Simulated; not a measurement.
The calculation used an electronic-structure code, DFT PBE, scalar-relativistic, plane waves, PAW. All cells share a 420 eV cutoff and Γ-centred k meshes spaced at most about 0.3 Å⁻¹ (about 0.25 or finer for metals, 2π included). No spin polarisation.

Each guess is relaxed in cell and atoms at zero pressure, on a coarse mesh first where it starts far from rest and then on a converged one. The steps can't lower the symmetry of the start, but it can rise. Energies are static (0 K, no zero-point motion).

Two unrelaxed guesses for Ir2Ru:

A.

```yaml
crystal:
  lattice:
    - [2.73496, 0.00000, 0.00000]
    - [-1.36748, 2.36855, 0.00000]
    - [0.00000, 0.00000, 12.90621]
  atoms:
    - { symbol: Ru, position: [0.33333, 0.66667, 0.25000] }
    - { symbol: Ru, position: [0.66667, 0.33333, 0.75000] }
    - { symbol: Ir, position: [0.33333, 0.66667, 0.91667] }
    - { symbol: Ir, position: [0.33333, 0.66667, 0.58333] }
    - { symbol: Ir, position: [0.66667, 0.33333, 0.08333] }
    - { symbol: Ir, position: [0.66667, 0.33333, 0.41667] }
```

B.

```yaml
crystal:
  lattice:
    - [2.70105, 0.00000, 0.00000]
    - [-1.35052, 2.33918, 0.00000]
    - [0.00000, 0.00000, 6.61619]
  atoms:
    - { symbol: Ru, position: [0.00000, 0.00000, 0.50000] }
    - { symbol: Ir, position: [0.66667, 0.33333, 0.16667] }
    - { symbol: Ir, position: [0.33333, 0.66667, 0.83333] }
```

Problem. Which guess leads to the lower structure, and by how much?

Solution. B ends lower, by 11 meV/atom. A: P6_3/mmc at 13.9 Å³/atom → P6_3/mmc (2H molybdenite type) at 14.3 Å³/atom; B: P-3m1 at 13.9 Å³/atom → P-3m1 at 14.3 Å³/atom. Counting all near atoms (those within 1.25 times the shortest distance at each site), the end of A and the end of B both have Ru 12, Ir 12. End of A. Conventional cell: a = 2.742 Å, c = 13.158 Å. Ru has 6 Ir at 2.68 Å and 6 Ru at 2.74 Å; around Ir lie 3 Ru at 2.68 Å and 9 Ir at 2.74–2.76 Å. End of B. Conventional cell: a = 2.721 Å, c = 6.674 Å. Around Ru lie 6 Ir at 2.69 Å and 6 Ru at 2.72 Å; around Ir lie 3 Ru at 2.69 Å and 9 Ir at 2.72–2.78 Å.

Shaken at random and relaxed again, the end of A came back. Shaken at random and relaxed again, the end of B came back. The k mesh leaves some 4 meV/atom of noise in the energy of each metallic cell. These runs have no spin–orbit coupling, which can matter for Ir.
